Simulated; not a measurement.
Theory: DFT PBE, scalar-relativistic, plane waves, PAW, and for the lanthanide a 4f-in-core norm-conserving potential. All cells share a 690 eV cutoff and Γ-centred k meshes spaced about 0.3 Å⁻¹ or finer (0.25 for metals, 2π included). No spin polarisation.

These are static total energies at zero pressure.

Two relaxed structures of TbGe₅:

A.

```
CELL_PARAMETERS angstrom
2.83970 -3.06531 0.00000
2.83970 3.06531 0.00000
0.00000 0.00000 7.64656
ATOMIC_POSITIONS crystal
Tb 0.00000 0.00000 0.00000
Ge 0.29034 0.70966 0.32390
Ge 0.70966 0.29034 0.32390
Ge 0.70966 0.29034 0.67610
Ge 0.29034 0.70966 0.67610
Ge 0.50000 0.50000 0.00000
```

B.

```
CELL_PARAMETERS angstrom
4.85611 0.00000 0.00000
-2.42805 4.20551 0.00000
0.00000 0.00000 5.93411
ATOMIC_POSITIONS crystal
Tb 0.00000 0.00000 0.50000
Ge 0.33333 0.66667 0.77740
Ge 0.33333 0.66667 0.22260
Ge 0.66667 0.33333 0.22260
Ge 0.66667 0.33333 0.77740
Ge 0.00000 0.00000 0.00000
```

Question: Which is lower in energy, and by how much?

Answer: B is lower, by 93 meV/atom. A has space group Cmmm (No. 65), 22.2 Å³/atom and no gap on its mesh; B has space group P6/mmm (No. 191), 20.2 Å³/atom and no gap. Counting Ge atoms around Tb (those within 1.25 times the shortest such distance or 1.15 times the sum of covalent radii, 1.27 where that leaves under three; a plus sign parts nearer from farther groups), A has Tb 8 and B has Tb 2+12. A holds Ge–Ge units of three or more atoms (shortest 2.57 Å); in B the shortest Ge–Ge distance is 2.64 Å, near bonding range too. The denser one is the lower, and pressure would at first widen the difference. In A, Tb is surrounded by 2 Ge at 2.84 Å and 6 Ge at 3.05–3.07 Å; Ge on a site of symmetry m is surrounded by 5 Ge at 2.57–2.88 Å and 1 Tb at 3.05 Å; around Ge on a site of symmetry mmm lie 4 Ge at 2.79 Å, 2 Tb at 2.84 Å and 2 Tb at 3.07 Å. In B, Tb has 2 Ge at 2.97 Å and 12 Ge at 3.25 Å; Ge on a site of symmetry 3m is surrounded by 1 Ge at 2.64 Å, 3 Ge at 2.80 Å, 3 Ge at 3.10 Å, 3 Tb at 3.25 Å and 1 Ge at 3.29 Å; Ge on a site of symmetry 6/mmm has 2 Tb at 2.97 Å and 12 Ge at 3.10 Å. Both come from trial cells of a structure search, whose lowest cell (P2_1/m, 20.3 Å³/atom) lies 42 meV/atom below the lower of the two.

With atoms moved at random, B (by 42 meV/atom) fell into a lower structure. A had no clear such test and can be a saddle point. Some structure types and database cells were kept out of the candidates from the start, so a known form may be missing.

The lanthanide is trivalent by construction, without f bands, f moments or other valences.

Wall times, where recorded: PBE cell relaxation (3 runs, 6 to 12 atoms), 2.7 to 19 min each on 1 to 4 threads; PBE phonon run, 14 min on 3 threads. They ran on Intel Xeon at 2.5 GHz (Skylake/Cascade Lake). Launch command of the longest: `dft run input.yaml --threads 4 --pin off --max-ram 11264MiB --backend cpu --events-out ev --progress --plain --runs-dir out`. Each time covers all that its run computed. The hosts were shared, so the times are rough. The program was a development build.
